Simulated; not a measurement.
Crystal: RuSe2.

```
CELL_PARAMETERS angstrom
1.91005 1.10277 5.77481
-1.91005 1.10277 5.77481
0.00000 -2.20554 5.77481
ATOMIC_POSITIONS crystal
Ru 0.00000 0.00000 0.00000
Se 0.25200 0.25200 0.25200
Se 0.74800 0.74800 0.74800
```

The cell was built by a generator and needn't be a form met in nature.

Base run:

| Item | Value |
| --- | --- |
| Program | unnamed code |
| Functional | LDA |
| Potentials or basis | built-in PAW |
| Cutoff | 420 eV |
| Density cutoff | 1680 eV |
| k mesh | 6 × 6 × 6 |
| Occupations | gaussian, width 0.05 eV |
| Spin | collinear spin, random start |
| Starting moments | [0.15, 0.0, 0.0] μB |
| Hubbard terms | Ru d U = 3 eV |

Its results: band gap on the k mesh none (metal or under the smearing width); pressure -13.7 GPa; net moment 1.15 μB per cell; site moments Ru +1.00; Se -0.01 μB; largest force 1.397 eV/Å.

Question: The run is repeated on the same cell with these changes: spin from collinear spin, random start to collinear spin, program default start; moments at the start from [0.15, 0.0, 0.0] to [0]. What comes out?

Answer: Band gap on the k mesh none (metal or under the smearing width); pressure -12.2 GPa; net moment 1.92 μB per cell; site moments Ru +1.50; Se +0.07 μB; largest force 1.012 eV/Å.

Caveats: the magnetic or orbital state may not be the lowest; the PAW data sets come from PBE, with cores solved anew for the run's functional, which leaves a small shift of forces and pressure; forces of over 1 eV/Å show positions far from the minimum, so gaps and moduli don't describe the material at rest.

Not every run made on this cell is shown here.

Timing: of two timed runs behind this (LDA+U single point; inputs of 3 atoms), the shorter took 82 s of wall time and the longer 1.8 min, on 2 threads of Arm Neoverse V1. Launch command: `dft run input.yaml --threads 2 --pin off --max-ram 5632MiB --backend cpu --events-out ev --progress --plain --runs-dir out`. The hosts were shared with other jobs. The program was a development build.
